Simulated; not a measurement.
Theory: DFT PBE, scalar-relativistic, plane waves, PAW. Settings: cutoff 420 eV, Γ-centred meshes spaced at most about 0.3 Å⁻¹ (2π included), Gaussian smearing. No spin polarisation.

These are static total energies at zero pressure.

Compare these two cells of Zn₃SeS₂, each relaxed at this level.

A.

Space group P3m1 (No. 156). a = 3.917 Å, b = 3.917 Å, c = 9.600 Å, α = 90.00°, β = 90.00°, γ = 120.00°
```json
{"atom": "Zn", "site": "1a", "symmetry": "3m.", "x": "0.0000", "y": "0.0000", "z": "0.0096"}
{"atom": "Zn", "site": "1c", "symmetry": "3m.", "x": "0.6667", "y": "0.3333", "z": "0.3335"}
{"atom": "Zn", "site": "1b", "symmetry": "3m.", "x": "0.3333", "y": "0.6667", "z": "0.6565"}
{"atom": "Se", "site": "1a", "symmetry": "3m.", "x": "0.0000", "y": "0.0000", "z": "0.7514"}
{"atom": "S", "site": "1c", "symmetry": "3m.", "x": "0.6667", "y": "0.3333", "z": "0.0874"}
{"atom": "S", "site": "1b", "symmetry": "3m.", "x": "0.3333", "y": "0.6667", "z": "0.4116"}
```

B.

Space group P6_3mc (No. 186). a = 3.916 Å, b = 3.916 Å, c = 19.219 Å, α = 90.00°, β = 90.00°, γ = 120.00°
```
atom  site  symmetry       x       y       z
  Zn    2a       3m.  0.0000  0.0000  0.0051
  Zn    2b       3m.  0.3333  0.6667  0.1667
  Zn    2b       3m.  0.6667  0.3333  0.3285
  Se    2b       3m.  0.6667  0.3333  0.4574
   S    2a       3m.  0.0000  0.0000  0.1277
   S    2b       3m.  0.3333  0.6667  0.2896
```

Problem. Which is lower in energy, and by how much?

Solution. They are level within the accuracy (1 meV/atom apart, with A the lower in these runs). A has Se and S ordered on zinc blende sites, space group P3m1 (No. 156), 21.3 Å³/atom and a gap of 1.43 eV on its mesh; B has space group P6_3mc (No. 186), 21.3 Å³/atom and a gap of 1.45 eV. In A, Zn on its first site is surrounded by 3 S at 2.38 Å and 1 Se at 2.48 Å; Se has 4 Zn at 2.44–2.48 Å; S on its first site has 4 Zn at 2.36–2.38 Å; 3 more sites not described. In B, around Zn on its first site lie 1 S at 2.36 Å and 3 Se at 2.44 Å; around Se lie 4 Zn at 2.44–2.48 Å; around S on its first site lie 4 Zn at 2.36–2.38 Å; 3 more sites not described. Both come from invented guesses. Shaken at random and relaxed again, A came back.

Kohn–Sham gaps at this level usually fall short of measured ones. Cells without such a test can be saddle points.
